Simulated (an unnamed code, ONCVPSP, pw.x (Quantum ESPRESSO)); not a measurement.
# From atom to crystal: ONCV potential for B (Z = 5)

- Element: B (Z = 5)
- Generator: ONCVPSP 4.0.1.1 (patched build)
- Type: optimised norm-conserving Vanderbilt (ONCV)
- Functional: PBE
- Relativity: scalar-relativistic
- Frozen core: [He]
- Valence charge: 3
- Reference configuration: 2s2 2p1
- Partial waves: 2s: rc 1.70 bohr, ncon 4, nbas 8, qcut 4.5 1/bohr, 2 projectors, debl 3.6 Ha; 2p: rc 2.85 bohr, ncon 4, nbas 8, qcut 3.8 1/bohr, 1 projector; d scattering state at 0.05 Ha: rc 2.95 bohr, ncon 4, nbas 9, qcut 3.3 1/bohr, 2 projectors, debl 1.2 Ha
- Local potential: polynomial inside 1.25 bohr (lpopt 5, dvloc0 0 Ha)
- Core correction: none

Crystal test: fcc B in pw.x 7.5, no spin, 18³ k-points, Fermi–Dirac smearing 0.01 Ry, cutoffs 50/200 Ry. The reference is all-electron LAPW (unnamed code) with the same functional, mesh and smearing; V0 and B0 come from Birch–Murnaghan fits to the pressures at five volumes. Errors are pseudo minus all-electron; Δ is the rms difference of the E(V) curves that follow from these fits, minima aligned, over ±6 % about the mean V0. Mesh and smearing are coarse, so the numbers serve the comparison and aren't converged zero-temperature values; the lattice is a test structure that the element need not adopt.

All-electron: a0 = 2.867 Å (V0 = 5.89 Å³/atom), B0 = 270.8 GPa.

Q: How far does the potential miss the all-electron equation of state?

A: mean pressure error (GPa): -49.89. The pressure does not cross zero within the volumes sampled, so no fit is given. The largest radius (2.95 bohr) exceeds half the bond length (1.92 bohr), so the spheres overlap, which is one possible source of error among others. This is a poor potential for the solid. The generator flags a localised state at positive energy (d at 17 eV). The pseudo pressure rises with volume over the whole range, a mechanical instability.

| V (Å³/atom) | P all-electron (GPa) | P pseudo (GPa) |
| --- | --- | --- |
| 5.603 | 14.83 | -57.77 |
| 5.751 | 6.76 | -51.53 |
| 5.898 | -0.40 | -47.77 |
| 6.045 | -6.74 | -45.66 |
| 6.193 | -12.37 | -44.66 |

Q: At the middle volume, how do free energy and pressure move when the wave cutoff is lowered (ecutrho kept at four times it)?

A:

```csv
cutoff (Ry),shift of F (meV/atom),shift of P (GPa)
22,+15.4,+1.34
30,+5.0,+0.94
40,+3.1,+0.71
```

Input at the middle volume:

```
&control
  calculation='scf', prefix='x', pseudo_dir='./', outdir='./tmp', tstress=.true., disk_io='low'
/
&system
  ibrav=0, nat=1, ntyp=1, ecutwfc=50, ecutrho=200, nbnd=8,
  occupations='smearing', smearing='fd', degauss=0.01
/
&electrons
  conv_thr=1e-09, mixing_beta=0.4, electron_maxstep=70
/
ATOMIC_SPECIES
B 1.0 B.UPF
CELL_PARAMETERS angstrom
  0.00000000 1.43403007 1.43403007
  1.43403007 0.00000000 1.43403007
  1.43403007 1.43403007 0.00000000
ATOMIC_POSITIONS crystal
B 0.0000 0.0000 0.0000
K_POINTS automatic
18 18 18 0 0 0
```

```bash
pw.x < B.scf.in > B.scf.out
```

Lines of the output:

```
Message from routine setup:
     using ibrav=0 with symmetry is DISCOURAGED, use correct ibrav instead
     lattice parameter (alat)  =       3.8324  a.u.
     unit-cell volume          =      39.8017 (a.u.)^3
     number of electrons       =         3.00
     number of Kohn-Sham states=            8
     kinetic-energy cutoff     =      50.0000  Ry
     charge density cutoff     =     200.0000  Ry
     scf convergence threshold =      1.0E-09
     Exchange-correlation= PBE
     number of k points=   195  Fermi-Dirac smearing, width (Ry)=  0.0100
     iteration #  1     ecut=    50.00 Ry     beta= 0.40
     total energy              =      -5.56452220 Ry
     estimated scf accuracy    <       0.00456894 Ry
     iteration #  2     ecut=    50.00 Ry     beta= 0.40
     total energy              =      -5.56492658 Ry
     estimated scf accuracy    <       0.00160004 Ry
     iteration #  3     ecut=    50.00 Ry     beta= 0.40
     total energy              =      -5.56497268 Ry
     estimated scf accuracy    <       0.00000195 Ry
     iteration #  4     ecut=    50.00 Ry     beta= 0.40
     c_bands:  3 eigenvalues not converged
     c_bands:  4 eigenvalues not converged
     c_bands:  4 eigenvalues not converged
     c_bands:  1 eigenvalues not converged
     c_bands:  1 eigenvalues not converged
     c_bands:  1 eigenvalues not converged
     c_bands:  1 eigenvalues not converged
     c_bands:  1 eigenvalues not converged
     [... 2 repeated lines left out ...]
     total energy              =      -5.56497517 Ry
     estimated scf accuracy    <       0.00000037 Ry
     iteration #  5     ecut=    50.00 Ry     beta= 0.40
     [... 2 repeated lines left out ...]
     the Fermi energy is    14.2138 ev
!    total energy              =      -5.56497519 Ry
     estimated scf accuracy    <          4.8E-10 Ry
     smearing contrib. (-TS)   =      -0.00096411 Ry
     The total energy is F=E-TS. E is the sum of the following terms:
     one-electron contribution =       4.23075324 Ry
     hartree contribution      =       0.01240362 Ry
     xc contribution           =      -2.19371504 Ry
     ewald contribution        =      -7.61345291 Ry
     convergence has been achieved in   5 iterations
          total   stress  (Ry/bohr**3)                   (kbar)     P=     -477.69
```

The run at the middle volume (195 k-points, 5 iterations) took about 8.7 s on one core of a shared host (Neoverse-N1, 64 threads, 124 GiB, load 58).
